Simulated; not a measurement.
# Is this InW3 structure a true minimum?

Level of theory: DFT PBE, scalar-relativistic, plane waves, PAW. Plane waves to 420 eV, a k mesh through Γ of 12×12×12 on the computed 4-atom cell and Gaussian smearing (0.10 eV); no spin polarisation.

The cell below (4 atoms, Pm-3m (No. 221)) is relaxed within its symmetry. It is a trial structure, and others of InW3 can lie lower.

```yaml
crystal:
  lattice:
    - [4.08434, 0.00000, 0.00000]
    - [0.00000, 4.08434, 0.00000]
    - [0.00000, 0.00000, 4.08434]
  atoms:
    - { symbol: In, position: [0.00000, 0.00000, 0.00000] }
    - { symbol: W, position: [0.00000, 0.50000, 0.50000] }
    - { symbol: W, position: [0.50000, 0.00000, 0.50000] }
    - { symbol: W, position: [0.50000, 0.50000, 0.00000] }
```

For the test a repeat of it with 8 atoms was strained at random by about 1.5 %, the atoms were moved at random (σ = 0.10 Å), and all was relaxed without symmetry on a coarse k mesh with 0.1 eV smearing.

For metals, differences of a few meV/atom aren't resolved. Spin–orbit coupling is left out.

(1) What happens?

Results:

(1) It returns to Pm-3m (No. 221), within 1 meV/atom of the start's energy. So it is a local minimum, stable against the distortions that fit this cell and this draw; softer or longer ones aren't excluded.

Cost: 3 runs of about 5.3 core-minutes in all, on Intel Xeon Platinum 8375C (Ice Lake) (shared hosts).